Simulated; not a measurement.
A sheet of HfTe$_{2}$ under strain

A free-standing layer, 3 atoms in a cell of 3.905 × 3.905 Å at 120° (1T type), 3.59 Å between its outer nuclei, built from a prototype, its stability not tested in these runs. The program: PBE+D3(BJ), PAW, 420 eV, 12×12×1 mesh. It is strained by x per cent equally along both axes, atoms relaxed; y is the tensile stress along x per length. The small cell can't ripple, as a free sheet would under compression.

| x (%) | y (N/m) |
| --- | --- |
| -4.0 | -2.70 |
| -2.0 | -1.35 |
| 0.0 | 0.00 |
| 2.0 | 0.87 |
| 4.0 | 1.85 |
| 7.0 | ? |

Question: Fit y = c1 x + c2 x² to the other rows, give the stiffness, and predict the missing row.

Answer: Least squares on the rows shown. y = 0.5660 x − 0.02853 x². The stiffness C11 + C12 is 100 c1 = 57 N/m. At x = 7.0 the fit asked for gives 2.56 N/m. The run gave 3.05 N/m, so the fit is 0.49 N/m too low, 8.5 % of the span of the series, against an rms of 0.09 N/m on the fitted rows. The row lies outside the fitted range. With a term in x³ added, a fit to the same known rows predicts 2.85 N/m, which recovers part of the miss; the known rows don't hold the rest. The records add, with no proof that it causes the miss: the gap is open there and closed in the run one row up.

Spin–orbit coupling is left out, which can shift energies with elements as heavy as these.

Wall-clock times with 3 atoms in the input, where recorded: PBE+D3(BJ) relaxation (5 runs), 59 to 75 s each; PBE+D3(BJ) cell relaxation, 71 s. They ran on one thread (processor not recorded). The times give a sense of scale, and aren't a controlled comparison. The program was a development build.
